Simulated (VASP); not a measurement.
# MgSe in VASP: further runs, part 2 of 2

VASP 6.6.1. The steps go on from the part before.

**3. Work function, PBE**

INCAR reads:

```
SYSTEM = MgSe
ALGO = Fast
DIPOL = 0.5 0.5 0.500
EDIFF = 1E-7
ENCUT = 700
GGA = PE
IDIPOL = 3
ISIF = 2
ISMEAR = 0
KPAR = 2
LASPH = .TRUE.
LCHARG = .TRUE.
LDIPOL = .TRUE.
LREAL = .FALSE.
LVACPOTAV = .TRUE.
LVHAR = .TRUE.
LWAVE = .FALSE.
NELM = 80
PREC = Accurate
SIGMA = 0.03
```

KPOINTS reads:

```
k-points
0
G
  7 7 1
  0 0 0
```

POSCAR reads:

```
MgSe                                    
1.0
    3.8919440500      0.0000000000      0.0000000000
    0.0000000000      3.8919440500      0.0000000000
    0.0000000000      0.0000000000     22.2560600000
  Mg              Se            
     4     4
Direct
     0.0000000000000000    0.0000000000000000    0.3227298596561223
     0.5000000000000000    0.5000000000000000    0.4322361788137464
     0.0000000000000000    0.0000000000000000    0.5677638211862535
     0.5000000000000000    0.5000000000000000    0.6772701403438777
     0.5000000000000000    0.5000000000000000    0.3092385408107099
     0.0000000000000000    0.0000000000000000    0.4408571113860213
     0.5000000000000000    0.5000000000000000    0.5591428886139789
     0.0000000000000000    0.0000000000000000    0.6907614591892900
```

Potentials or basis: VASP PAW PBE potentials, release 64 (Mg, Se).

Run with:

```bash
cat potpaw_PBE.64/Mg/POTCAR potpaw_PBE.64/Se/POTCAR > POTCAR
mpirun -np 2 vasp_std > vasp.out
```

OUTCAR:

```text
SYSTEM = MgSe
   EDIFF = 1E-7
   ENCUT = 700
   GGA = PE
   ISIF = 2
   ISMEAR = 0
   LASPH = .TRUE.
   LREAL = .FALSE.
   NELM = 80
   PREC = Accurate

 ion  position               nearest neighbor table
   1  0.000  0.000  0.323-   6 2.63   5 2.77   5 2.77   5 2.77   5 2.77
   2  0.500  0.500  0.432-   5 2.74   6 2.76   6 2.76   6 2.76   6 2.76   7 2.82
   3  0.000  0.000  0.568-   8 2.74   7 2.76   7 2.76   7 2.76   7 2.76   6 2.82
   4  0.500  0.500  0.677-   7 2.63   8 2.77   8 2.77   8 2.77   8 2.77
   5  0.500  0.500  0.309-   2 2.74   1 2.77   1 2.77   1 2.77   1 2.77
   6  0.000  0.000  0.441-   1 2.63   2 2.76   2 2.76   2 2.76   2 2.76   3 2.82
   7  0.500  0.500  0.559-   4 2.63   3 2.76   3 2.76   3 2.76   3 2.76   2 2.82
   8  0.000  0.000  0.691-   3 2.74   4 2.77   4 2.77   4 2.77   4 2.77

  LATTYP: Found a simple tetragonal cell.
 ALAT       =     3.8919440500
 C/A-ratio  =     5.7184943345

  Lattice vectors:

 A1 = (   3.8919440500,   0.0000000000,   0.0000000000)
 A2 = (   0.0000000000,   3.8919440500,   0.0000000000)
 A3 = (   0.0000000000,   0.0000000000,  22.2560600000)

Analysis of symmetry for initial positions (statically):
=====================================================================
 Subroutine PRICEL returns:
 Original cell was already a primitive cell.

 Routine SETGRP: Setting up the symmetry group for a
 simple tetragonal supercell.

 Subroutine GETGRP returns: Found 16 space group operations
 (whereof  8 operations were pure point group operations)
 out of a pool of 16 trial point group operations.

The static configuration has the point symmetry C_4v.
 The point group associated with its full space group is D_4h.

Analysis of symmetry for dynamics (positions and initial velocities):
=====================================================================
 Subroutine PRICEL returns:
 Original cell was already a primitive cell.

[... 134 lines left out ...]
   LEPSILON=     F    determine dielectric tensor
   LRPA    =     F    only Hartree local field effects (RPA)
 non-spin polarized calculation
 RMM-DIIS sequential band-by-band and
 Gauss-broadening in eV      SIGMA  =   0.03
  energy-cutoff  :      700.00
  volume of cell :      337.12
 maximum number of plane-waves:     14213
 NGX is ok and might be reduce to    36
   NGX = 17   NGY = 17   NGZ = 97

 dipolmoment           0.000000      0.000000     -0.000000 electrons x Angstroem

 number of electron      32.0000000 magnetization

 dipolmoment           0.000000      0.000000      0.000000 electrons x Angstroem

 Free energy of the ion-electron system (eV)
  ---------------------------------------------------
  ext. energy  EPLUGINS =         0.00000000
  ---------------------------------------------------
  free energy    TOTEN  =       -29.38609861 eV

  energy without entropy =      -29.38609861  energy(sigma->0) =      -29.38609861

 E-fermi :  -1.1725     XC(G=0):  -5.2382

 val. band max:       -1.3102420792   @ k =   0.1429   0.0000   0.0000
 cond. band min:       0.8737286062   @ k =   0.4286   0.4286   0.0000
 fundamental gap:      2.1839706854
 Fermi energy:        -1.1724942684

 k-point     1 :       0.0000    0.0000    0.0000
  band No.  band energies     occupation
      1     -13.7972      2.00000
      2     -13.3235      2.00000
      3     -12.9124      2.00000
      4     -12.6697      2.00000
      5      -4.9626      2.00000
      6      -4.0440      2.00000
[... 229 lines left out ...]
     20       2.1768      0.00000
     21       3.3791      0.00000

------------------------ aborting loop because EDIFF is reached ----------------------------------------

  FORCE on cell =-STRESS in cart. coord.  units (eV):
  Direction    XX          YY          ZZ          XY          YZ          ZX
  --------------------------------------------------------------------------------------
  -------------------------------------------------------------------------------------
  Total       -2.6024760     -2.6024760     -0.0005735      0.0000000      0.0000000      0.0000000
  in kB      -12.3684664    -12.3684664     -0.0027256      0.0000000      0.0000000      0.0000000
  external PRESSURE =      -8.2465528 kB  Pullay stress =       0.0000000 kB

 VOLUME and BASIS-vectors are now :
 -----------------------------------------------------------------------------
  energy-cutoff  :      700.00
  volume of cell :      337.12
      direct lattice vectors                 reciprocal lattice vectors
     3.891944050  0.000000000  0.000000000     0.256941001  0.000000000  0.000000000
     0.000000000  3.891944050  0.000000000     0.000000000  0.256941001  0.000000000
     0.000000000  0.000000000 22.256060000     0.000000000  0.000000000  0.044931583

 POSITION                                       TOTAL-FORCE (eV/Angst)
 -----------------------------------------------------------------------------------
      0.00000      0.00000      7.18270        -0.000000      0.000000     -0.007588
      1.94597      1.94597      9.61987         0.000000     -0.000000      0.001137
      0.00000      0.00000     12.63619         0.000000      0.000000     -0.001137
      1.94597      1.94597     15.07336         0.000000     -0.000000      0.007588
      1.94597      1.94597      6.88243        -0.000000      0.000000      0.008310
      0.00000      0.00000      9.81174         0.000000      0.000000     -0.010041
      1.94597      1.94597     12.44432        -0.000000     -0.000000      0.010041
      0.00000      0.00000     15.37363         0.000000     -0.000000     -0.008310
 -----------------------------------------------------------------------------------
    total drift:                               -0.000000      0.000000      0.000000

  FREE ENERGIE OF THE ION-ELECTRON SYSTEM (eV)
  ---------------------------------------------------
  free  energy   TOTEN  =       -29.3860986107 eV

  energy  without entropy=      -29.3860986107  energy(sigma->0) =      -29.38609861

 vacuum level on the upper side and lower side of the slab         4.104         4.104
```

OSZICAR:

```text
N       E                     dE             d eps       ncg     rms          rms(c)
DAV:   1     0.220205627242E+03    0.22021E+03   -0.12426E+04   420   0.144E+03
DAV:   2     0.783997477995E+00   -0.21942E+03   -0.21213E+03   666   0.200E+02
DAV:   3    -0.296910059179E+02   -0.30475E+02   -0.30148E+02   531   0.800E+01
[... 15 lines left out ...]
RMM:  19    -0.293860967832E+02   -0.23895E-04   -0.28632E-06   496   0.502E-03    0.214E-03
RMM:  20    -0.293860969303E+02   -0.14710E-06   -0.24968E-07   383   0.193E-03    0.193E-03
RMM:  21    -0.293860984010E+02   -0.14707E-05   -0.31185E-07   385   0.191E-03    0.704E-04
RMM:  22    -0.293860985892E+02   -0.18821E-06   -0.39853E-07   426   0.216E-03    0.500E-04
RMM:  23    -0.293860986107E+02   -0.21493E-07   -0.40703E-08   316   0.979E-04
   1 F= -.29386099E+02 E0= -.29386099E+02  d E =-.980496E-12
```

It took 2 min on 2 MPI ranks of Intel Xeon Platinum 8259CL at 2.50GHz (Skylake/Cascade Lake), shared host; peak memory 0.6 GiB.

What came out:

| Quantity | Value |
| --- | --- |
| Free energy | -29.3861 eV |
| Largest force | 0.010 eV/Å |
| Band gap on the k mesh | 2.18 eV, indirect (least direct gap 2.25 eV) |
| Ionisation potential of the upper face | 5.41 eV |

Forces on the atoms (eV/Å):
```
Mg   0.000  0.000 -0.008
Mg   0.000  0.000  0.001
Mg   0.000  0.000 -0.001
Mg   0.000  0.000  0.008
Se   0.000  0.000  0.008
Se   0.000  0.000 -0.010
Se   0.000  0.000  0.010
Se   0.000  0.000 -0.008
```

Expect the measured gap to be larger: semilocal functionals such as PBE lack the derivative discontinuity.
